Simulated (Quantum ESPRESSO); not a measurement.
# CaO (Lime): modes at Γ and the response to a field, part 3 of 4

Aim: the zone-centre modes of CaO (Lime).

Quantum ESPRESSO 7.5; DFT LDA, scalar-relativistic, plane waves, PseudoDojo norm-conserving pseudopotentials.

So far. Step 6 (Zone-centre analysis): The rule moves no optical mode by more than 0.1 cm⁻¹. Step 7 (Modes along a direction of q (1 0 0)): The field moves one mode, from 291 to 571 cm⁻¹; the others stay.

## Step 9: Zone-centre response, volume × 0.94

It starts from a fresh copy of the ground state of step 8.

The input, ph.in:

```
phonons
 &inputph
    prefix='x',
    outdir='./tmp',
    fildyn='s.dyn',
    tr2_ph=1.0d-18,
    epsil=.true.,
 /
0.000000000000 0.000000000000 0.000000000000
```

The run is started by

```bash
$ OMP_NUM_THREADS=1 mpirun -n 4 ph.x -nk 4 -in ph.in > ph.out
```

The log of the run:

```text
[banners, grids, parts of the stress and lines that vanish by symmetry left out]
[banner, memory and clock lines left out]
Program PHONON v.7.5

     ./tmp/x.save/

     IMPORTANT: XC functional enforced from input :
     Exchange-correlation= PW
                           (   1   4   0   0   0   0   0)
     Any further DFT definition will be discarded
     Please, verify this is what you really want

     G-vector sticks info

     Reading collected, re-writing distributed wavefunctions in ./tmp/

     Number and degeneracy of irreps per q-point
       N         xq(1)         xq(2)         xq(3)   N irreps
       1   0.000000000   0.000000000   0.000000000       2
        3   3

     Calculation of q =    0.0000000   0.0000000   0.0000000

     phonons

     bravais-lattice index     =            2
     lattice parameter (alat)  =       8.7080  a.u.
     unit-cell volume          =     165.0827 (a.u.)^3
     number of atoms/cell      =            2
     number of atomic types    =            2
     kinetic-energy cut-off    =      92.0000  Ry
     charge density cut-off    =     368.0000  Ry
     convergence threshold     =      1.0E-18
     beta                      =       0.7000
     number of iterations used =            4
     Exchange-correlation= PW
                           (   1   4   0   0   0   0   0)

     celldm(1)=    8.70804  celldm(2)=    0.00000  celldm(3)=    0.00000
     celldm(4)=    0.00000  celldm(5)=    0.00000  celldm(6)=    0.00000

     crystal axes: (cart. coord. in units of alat)
               a(1) = ( -0.5000  0.0000  0.5000 )
               a(2) = (  0.0000  0.5000  0.5000 )
               a(3) = ( -0.5000  0.5000  0.0000 )

     reciprocal axes: (cart. coord. in units 2 pi/alat)
               b(1) = ( -1.0000 -1.0000  1.0000 )
               b(2) = (  1.0000  1.0000  1.0000 )
               b(3) = ( -1.0000  1.0000 -1.0000 )

     Atoms inside the unit cell:

     Cartesian axes

     site n.  atom      mass           positions (alat units)
        1  Ca     40.0780   tau(    1) = (    0.00000    0.00000    0.00000  )
        2  O      15.9990   tau(    2) = (   -0.50000    0.50000    0.50000  )

     Computing dynamical matrix for
                    q = (   0.0000000   0.0000000   0.0000000 )

     49 Sym.Ops. (with q -> -q+G )

     G cutoff =  706.8529  (  19603 G-vectors)     FFT grid: ( 40, 40, 40)
     number of k points=    29
                       cart. coord. in units 2pi/alat
        k(    1) = (   0.0000000   0.0000000   0.0000000), wk =   0.0039062
        k(    2) = (  -0.1250000   0.1250000  -0.1250000), wk =   0.0312500
        k(    3) = (  -0.2500000   0.2500000  -0.2500000), wk =   0.0312500
        [... further k-points left out ...]

     PseudoPot. # 1 for Ca read from file:
     ./pseudo/Ca.upf
     Pseudo is Norm-conserving + core correction, Zval = 10.0
     Using radial grid of 1724 points,  6 beta functions with:
                l(1) =   0
                l(2) =   0
                l(3) =   1
                l(4) =   1
                l(5) =   2
                l(6) =   2

     PseudoPot. # 2 for O  read from file:
     ./pseudo/O.upf
     Pseudo is Norm-conserving + core correction, Zval =  6.0
     Using radial grid of  926 points,  5 beta functions with:
                l(1) =   0
                l(2) =   0
                l(3) =   1
                l(4) =   1
                l(5) =   2

     Mode symmetry, O_h (m-3m)  point group:

     Electric field:
     Dielectric constant
     Born effective charges as d Force / d E

     Atomic displacements:
     There are    2 irreducible representations

     Representation     1      3 modes -  To be done

     Representation     2      3 modes -  To be done

     Alpha used in Ewald sum =   2.8000

     Electric Fields Calculation

      iter #   1   av.it.:   6.5
      thresh= 1.000E-02 alpha_mix =  0.700 |ddv_scf|^2 =  1.870E-08

      iter #   2   av.it.:  12.6
      thresh= 1.368E-05 alpha_mix =  0.700 |ddv_scf|^2 =  2.041E-09

      iter #   3   av.it.:  12.4
      thresh= 4.518E-06 alpha_mix =  0.700 |ddv_scf|^2 =  5.025E-11

      iter #   4   av.it.:  12.5
      thresh= 7.089E-07 alpha_mix =  0.700 |ddv_scf|^2 =  1.135E-12

      iter #   5   av.it.:  12.3
      thresh= 1.065E-07 alpha_mix =  0.700 |ddv_scf|^2 =  2.768E-14

      iter #   6   av.it.:  12.2
      thresh= 1.664E-08 alpha_mix =  0.700 |ddv_scf|^2 =  9.475E-17

      iter #   7   av.it.:  12.2
      thresh= 9.734E-10 alpha_mix =  0.700 |ddv_scf|^2 =  5.384E-18

      iter #   8   av.it.:  12.4
      thresh= 2.320E-10 alpha_mix =  0.700 |ddv_scf|^2 =  1.114E-20

     End of electric fields calculation

          Dielectric constant in cartesian axis

          (       3.921200085       0.000000000       0.000000000 )
          (      -0.000000000       3.921200085      -0.000000000 )
          (       0.000000000      -0.000000000       3.921200085 )

          Effective charges (d Force / dE) in cartesian axis without acoustic sum rule applied (asr)

           atom    1  Ca    Mean Z*:        2.40857
      Ex  (        2.40857       -0.00000        0.00000 )
      Ey  (       -0.00000        2.40857        0.00000 )
      Ez  (        0.00000        0.00000        2.40857 )
           atom    2  O     Mean Z*:       -2.40852
      Ex  (       -2.40852       -0.00000        0.00000 )
      Ey  (       -0.00000       -2.40852        0.00000 )
      Ez  (        0.00000        0.00000       -2.40852 )

          Effective charges Sum: Mean:        0.00005
              0.00005       -0.00000        0.00000
             -0.00000        0.00005        0.00000
              0.00000        0.00000        0.00005

          Effective charges (d Force / dE) in cartesian axis with asr applied:
           atom    1  Ca    Mean Z*:        2.40855
      E*x (        2.40855        0.00000        0.00000 )
      E*y (        0.00000        2.40855        0.00000 )
      E*z (        0.00000       -0.00000        2.40855 )
           atom    2  O     Mean Z*:       -2.40855
      E*x (       -2.40855       -0.00000       -0.00000 )
      E*y (       -0.00000       -2.40855       -0.00000 )
      E*z (       -0.00000        0.00000       -2.40855 )

     Representation #   1 modes #   1   2   3

     Self-consistent Calculation

      iter #   1   av.it.:   7.5
      thresh= 1.000E-02 alpha_mix =  0.700 |ddv_scf|^2 =  7.864E-07

      iter #   2   av.it.:  12.6
      thresh= 8.868E-05 alpha_mix =  0.700 |ddv_scf|^2 =  1.697E-08

      iter #   3   av.it.:  13.0
      thresh= 1.303E-05 alpha_mix =  0.700 |ddv_scf|^2 =  7.488E-10

      iter #   4   av.it.:  12.8
      thresh= 2.736E-06 alpha_mix =  0.700 |ddv_scf|^2 =  1.371E-11

      iter #   5   av.it.:  12.9
      thresh= 3.702E-07 alpha_mix =  0.700 |ddv_scf|^2 =  1.993E-13

      iter #   6   av.it.:  12.5
      thresh= 4.465E-08 alpha_mix =  0.700 |ddv_scf|^2 =  4.595E-16

[...]
End of self-consistent calculation

     Convergence has been achieved

     Representation #   2 modes #   4   5   6

     Self-consistent Calculation

[...]
iter #   2   av.it.:  12.8
      thresh= 1.198E-04 alpha_mix =  0.700 |ddv_scf|^2 =  1.737E-07

      iter #   3   av.it.:  12.6
      thresh= 4.168E-05 alpha_mix =  0.700 |ddv_scf|^2 =  1.454E-09

      iter #   4   av.it.:  12.3
      thresh= 3.813E-06 alpha_mix =  0.700 |ddv_scf|^2 =  3.973E-12

      iter #   5   av.it.:  12.5
      thresh= 1.993E-07 alpha_mix =  0.700 |ddv_scf|^2 =  2.159E-14

      iter #   6   av.it.:  12.2
      thresh= 1.469E-08 alpha_mix =  0.700 |ddv_scf|^2 =  2.034E-16

      iter #   7   av.it.:  13.0
      thresh= 1.426E-09 alpha_mix =  0.700 |ddv_scf|^2 =  1.829E-18

      iter #   8   av.it.:  12.8
      thresh= 1.352E-10 alpha_mix =  0.700 |ddv_scf|^2 =  5.177E-20

     End of self-consistent calculation

     Convergence has been achieved

     Number of q in the star =    1
     List of q in the star:
          1   0.000000000   0.000000000   0.000000000

          Dielectric constant in cartesian axis

          (       3.921200085       0.000000000       0.000000000 )
          (      -0.000000000       3.921200085      -0.000000000 )
          (       0.000000000      -0.000000000       3.921200085 )

          Effective charges (d Force / dE) in cartesian axis without acoustic sum rule applied (asr)

           atom    1  Ca    Mean Z*:        2.40857
      Ex  (        2.40857       -0.00000        0.00000 )
      Ey  (       -0.00000        2.40857        0.00000 )
      Ez  (        0.00000        0.00000        2.40857 )
           atom    2  O     Mean Z*:       -2.40852
      Ex  (       -2.40852       -0.00000        0.00000 )
      Ey  (       -0.00000       -2.40852        0.00000 )
      Ez  (        0.00000        0.00000       -2.40852 )

          Effective charges Sum: Mean:        0.00005
              0.00005       -0.00000        0.00000
             -0.00000        0.00005        0.00000
              0.00000        0.00000        0.00005

          Effective charges (d Force / dE) in cartesian axis with asr applied:
           atom    1  Ca    Mean Z*:        2.40855
      E*x (        2.40855        0.00000        0.00000 )
      E*y (        0.00000        2.40855        0.00000 )
      E*z (        0.00000       -0.00000        2.40855 )
           atom    2  O     Mean Z*:       -2.40855
      E*x (       -2.40855       -0.00000       -0.00000 )
      E*y (       -0.00000       -2.40855       -0.00000 )
      E*z (       -0.00000        0.00000       -2.40855 )

     Diagonalizing the dynamical matrix

     q = (    0.000000000   0.000000000   0.000000000 )

 **************************************************************************
     freq (    1) =      -0.019034 [THz] =      -0.634907 [cm-1]
     freq (    2) =      -0.019034 [THz] =      -0.634907 [cm-1]
     freq (    3) =      -0.019034 [THz] =      -0.634907 [cm-1]
     freq (    4) =      10.081463 [THz] =     336.281394 [cm-1]
     freq (    5) =      10.081463 [THz] =     336.281394 [cm-1]
     freq (    6) =      10.081463 [THz] =     336.281394 [cm-1]
 **************************************************************************

     Mode symmetry, O_h (m-3m)  point group:

     freq (   1-   3) =         -0.6  [cm-1]   --> T_1u G_15  G_4- I
     freq (   4-   6) =        336.3  [cm-1]   --> T_1u G_15  G_4- I
```

Elapsed: 82 s, on 4 MPI ranks of Arm Neoverse V1, shared host.

Numbers from this step:

```
miss of the charge sum rule                                       : 5.00e-5 e
largest acoustic frequency at the zone centre before the sum rule : -0.63 cm⁻¹
highest optical zone-centre mode (no LO-TO term)                  : 336.3 cm⁻¹
lowest optical zone-centre mode                                   : 336.3 cm⁻¹
mean high-frequency dielectric constant                           : 3.921
largest Born charge in size (third of the trace)                  : 2.409 e
```

Born charge (rows field, columns displacement), before the sum rule (e), principal values of the symmetric part by kind of site:

```csv
atom,atoms with these values,low,middle,high,mean
Ca1,1,2.41,2.41,2.41,2.41
O2,1,-2.41,-2.41,-2.41,-2.41
```

In full for Ca1:

```
2.41 0.00 0.00
0.00 2.41 0.00
0.00 0.00 2.41
```

High-frequency dielectric tensor:

```
3.92 0.00 0.00
0.00 3.92 0.00
0.00 0.00 3.92
```

The highest optical mode without the LO-TO term lies at 336.3 cm⁻¹.

## Step 10: Ground state, volume × 0.97

The input, scf.in:

```
 &control
    calculation='scf',
    prefix='x',
    outdir='./tmp',
    pseudo_dir='./pseudo',
    tprnfor=.true.,
    tstress=.true.,
 /
 &system
    ibrav=2,
    celldm(1)=8.79971163,
    nat=2,
    ntyp=2,
    ecutwfc=92.0,
    occupations='fixed',
    nbnd=10,
 /
 &electrons
    conv_thr=1.0d-12,
    mixing_beta=0.7,
    electron_maxstep=100,
 /
ATOMIC_SPECIES
 Ca     40.0780  Ca.upf
 O      15.9990  O.upf
ATOMIC_POSITIONS crystal
 Ca     0.000000000   0.000000000   0.000000000
 O      0.500000000   0.500000000   0.500000000
K_POINTS automatic
 8 8 8 0 0 0
```

The run is started by

```bash
$ OMP_NUM_THREADS=1 mpirun -n 4 pw.x -nk 4 -in scf.in > scf.out
```

The log of the run:

```text
[banners, grids, parts of the stress and lines that vanish by symmetry left out]
[banner, memory and clock lines left out]
Program PWSCF v.7.5

[...]
kinetic-energy cutoff     =      92.0000  Ry
     charge density cutoff     =     368.0000  Ry
     scf convergence threshold =      1.0E-12
[...]
Exchange-correlation= SLA  PW   NOGX NOGC
                           (   1   4   0   0   0   0   0)
[...]
48 Sym. Ops., with inversion, found
[...]
number of k points=    29
[...]
End of self-consistent calculation
[...]
highest occupied, lowest unoccupied level (ev):     8.4957   11.9250
!    total energy              =    -110.66656934 Ry
[...]
convergence has been achieved in  14 iterations
[...]
atom    1 type  1   force =     0.00000000    0.00000000    0.00000000
     atom    2 type  2   force =     0.00000000    0.00000000    0.00000000
     Total force =     0.000000     Total SCF correction =     0.000000
[...]
total   stress  (Ry/bohr**3)                   (kbar)     P=       42.04
[...]
XML data file, charge density, pseudopotentials, collected wavefunctions
```

Run time: 6.3 s. Hardware: 4 MPI ranks.

Read from the output:

- volume per atom: 12.62 Å³
- pressure: 4.204 GPa
- gap on the k-mesh: 3.429 eV

## Step 11: Linear response at Γ, volume × 0.97

It starts from a fresh copy of the ground state of step 10.

ph.in is that of step 9.

The run is started by

```bash
$ OMP_NUM_THREADS=1 mpirun -n 4 ph.x -nk 4 -in ph.in > ph.out
```

The log of the run:

```text
[banners, grids, parts of the stress and lines that vanish by symmetry left out]
[banner, memory and clock lines left out]
Program PHONON v.7.5

[...]
Exchange-correlation= PW
                           (   1   4   0   0   0   0   0)
[...]
kinetic-energy cut-off    =      92.0000  Ry
     charge density cut-off    =     368.0000  Ry
     convergence threshold     =      1.0E-18
[...]
Exchange-correlation= PW
                           (   1   4   0   0   0   0   0)
[...]
q = (   0.0000000   0.0000000   0.0000000 )
     49 Sym.Ops. (with q -> -q+G )
     G cutoff =  721.8134  (  20179 G-vectors)     FFT grid: ( 40, 40, 40)
     number of k points=    29
[...]
Mode symmetry, O_h (m-3m)  point group:
[...]
Dielectric constant
[...]
End of electric fields calculation
          Dielectric constant in cartesian axis
          (       3.892646708       0.000000000       0.000000000 )
[...]
Ey  (        0.00000        2.39247        0.00000 )
      Ez  (        0.00000       -0.00000        2.39247 )
           atom    2  O     Mean Z*:       -2.39236
      Ex  (       -2.39236        0.00000       -0.00000 )
      Ey  (        0.00000       -2.39236        0.00000 )
      Ez  (       -0.00000        0.00000       -2.39236 )
          Effective charges Sum: Mean:        0.00010
[...]
Effective charges (d Force / dE) in cartesian axis with asr applied:
           atom    1  Ca    Mean Z*:        2.39242
[...]
atom    2  O     Mean Z*:       -2.39242
[...]
q = (    0.000000000   0.000000000   0.000000000 )
[...]
freq (    1) =       0.011197 [THz] =       0.373499 [cm-1]
     freq (    2) =       0.011197 [THz] =       0.373499 [cm-1]
     freq (    3) =       0.011197 [THz] =       0.373499 [cm-1]
     freq (    4) =       9.392290 [THz] =     313.293067 [cm-1]
     freq (    5) =       9.392290 [THz] =     313.293067 [cm-1]
     freq (    6) =       9.392290 [THz] =     313.293067 [cm-1]
[...]
Mode symmetry, O_h (m-3m)  point group:
     freq (   1-   3) =          0.4  [cm-1]   --> T_1u G_15  G_4- I
     freq (   4-   6) =        313.3  [cm-1]   --> T_1u G_15  G_4- I
```

Run time: 83 s. Hardware: 4 MPI ranks.

Read from the output:

* miss of the charge sum rule: 1.10e-4 e
* largest acoustic frequency at the zone centre before the sum rule: 0.37 cm⁻¹
* highest optical zone-centre mode (no LO-TO term): 313.3 cm⁻¹
* lowest optical zone-centre mode: 313.3 cm⁻¹
* mean high-frequency dielectric constant: 3.893
* largest Born charge in size (third of the trace): 2.393 e

Born charge (rows field, columns displacement), before the sum rule (e), principal values of the symmetric part by kind of site:

```csv
atom,atoms with these values,low,middle,high,mean
Ca1,1,2.39,2.39,2.39,2.39
O2,1,-2.39,-2.39,-2.39,-2.39
```

In full for O2:

```
-2.39  0.00  0.00
 0.00 -2.39  0.00
 0.00  0.00 -2.39
```

The highest optical mode without the LO-TO term lies at 313.3 cm⁻¹, -23.0 from the run before.

## Step 12: Ground state, volume × 1.03

scf.in: that of step 10 with these lines changed.

```diff
@@ -10,3 +10,3 @@
     ibrav=2,
-    celldm(1)=8.79971163,
+    celldm(1)=8.97753149,
     nat=2,
```

The run is started by

```bash
$ OMP_NUM_THREADS=1 mpirun -n 4 pw.x -nk 4 -in scf.in > scf.out
```

The log of the run:

```text
[banners, grids, parts of the stress and lines that vanish by symmetry left out]
[banner, memory and clock lines left out]
Program PWSCF v.7.5

[...]
kinetic-energy cutoff     =      92.0000  Ry
     charge density cutoff     =     368.0000  Ry
     scf convergence threshold =      1.0E-12
[...]
Exchange-correlation= SLA  PW   NOGX NOGC
                           (   1   4   0   0   0   0   0)
[...]
48 Sym. Ops., with inversion, found
[...]
number of k points=    29
[...]
End of self-consistent calculation
[...]
highest occupied, lowest unoccupied level (ev):     7.7791   11.2533
!    total energy              =    -110.66664573 Ry
[...]
convergence has been achieved in  16 iterations
[...]
atom    1 type  1   force =     0.00000000    0.00000000    0.00000000
     atom    2 type  2   force =     0.00000000    0.00000000    0.00000000
     Total force =     0.000000     Total SCF correction =     0.000000
[...]
total   stress  (Ry/bohr**3)                   (kbar)     P=      -35.77
[...]
XML data file, charge density, pseudopotentials, collected wavefunctions
```

The job ended after 6.7 s (4 MPI ranks; 26 s of CPU time).

Numbers from this step:

* volume per atom: 13.40 Å³
* pressure: -3.577 GPa
* gap on the k-mesh: 3.474 eV

## Step 13: Zone-centre response, volume × 1.03

It starts from a fresh copy of the ground state of step 12.

ph.in is that of step 11.

The run is started by

```bash
$ OMP_NUM_THREADS=1 mpirun -n 4 ph.x -nk 4 -in ph.in > ph.out
```

The log of the run:

```text
[banners, grids, parts of the stress and lines that vanish by symmetry left out]
[banner, memory and clock lines left out]
Program PHONON v.7.5

[...]
Exchange-correlation= PW
                           (   1   4   0   0   0   0   0)
[...]
kinetic-energy cut-off    =      92.0000  Ry
     charge density cut-off    =     368.0000  Ry
     convergence threshold     =      1.0E-18
[...]
Exchange-correlation= PW
                           (   1   4   0   0   0   0   0)
[...]
q = (   0.0000000   0.0000000   0.0000000 )
     49 Sym.Ops. (with q -> -q+G )
     G cutoff =  751.2802  (  21595 G-vectors)     FFT grid: ( 40, 40, 40)
     number of k points=    29
[...]
Mode symmetry, O_h (m-3m)  point group:
[...]
Dielectric constant
[...]
End of electric fields calculation
          Dielectric constant in cartesian axis
          (       3.850647480       0.000000000       0.000000000 )
[...]
Ey  (        0.00000        2.36671        0.00000 )
      Ez  (        0.00000        0.00000        2.36671 )
           atom    2  O     Mean Z*:       -2.36652
      Ex  (       -2.36652        0.00000       -0.00000 )
      Ey  (        0.00000       -2.36652        0.00000 )
      Ez  (       -0.00000        0.00000       -2.36652 )
          Effective charges Sum: Mean:        0.00019
[...]
Effective charges (d Force / dE) in cartesian axis with asr applied:
           atom    1  Ca    Mean Z*:        2.36662
[...]
atom    2  O     Mean Z*:       -2.36662
[...]
q = (    0.000000000   0.000000000   0.000000000 )
[...]
freq (    1) =      -0.060688 [THz] =      -2.024339 [cm-1]
     freq (    2) =      -0.060688 [THz] =      -2.024339 [cm-1]
     freq (    3) =      -0.060688 [THz] =      -2.024339 [cm-1]
     freq (    4) =       8.063539 [THz] =     268.970707 [cm-1]
     freq (    5) =       8.063539 [THz] =     268.970707 [cm-1]
     freq (    6) =       8.063539 [THz] =     268.970707 [cm-1]
[...]
Mode symmetry, O_h (m-3m)  point group:
     freq (   1-   3) =         -2.0  [cm-1]   --> T_1u G_15  G_4- I
     freq (   4-   6) =        269.0  [cm-1]   --> T_1u G_15  G_4- I
```

It took 80 s on 4 MPI ranks.

Numbers from this step:

| Item | Value |
| --- | --- |
| miss of the charge sum rule | 1.90e-4 e |
| largest acoustic frequency at the zone centre before the sum rule | -2.02 cm⁻¹ |
| highest optical zone-centre mode (no LO-TO term) | 269.0 cm⁻¹ |
| lowest optical zone-centre mode | 269.0 cm⁻¹ |
| mean high-frequency dielectric constant | 3.851 |
| largest Born charge in size (third of the trace) | 2.367 e |

Born charge (rows field, columns displacement), before the sum rule (e), principal values of the symmetric part by kind of site:

```csv
atom,atoms with these values,low,middle,high,mean
Ca1,1,2.37,2.37,2.37,2.37
O2,1,-2.37,-2.37,-2.37,-2.37
```

In full for O2:

```
-2.37  0.00  0.00
 0.00 -2.37  0.00
 0.00  0.00 -2.37
```

The highest optical mode without the LO-TO term lies at 269.0 cm⁻¹, -44.3 from the run before.

[end of part 3 of 4]

[Host names and launcher messages were left out of these logs when they were recorded.]

[Logs are printed without paths, hosts, clocks, repeated set-up lines and the standing remarks that a program may print on its own settings, such as how far it seeks lower states.]

[Hosts, paths, dates, database ids (printed as entryN), source tags and the programs' standing remarks are cut or masked in the printed files.]
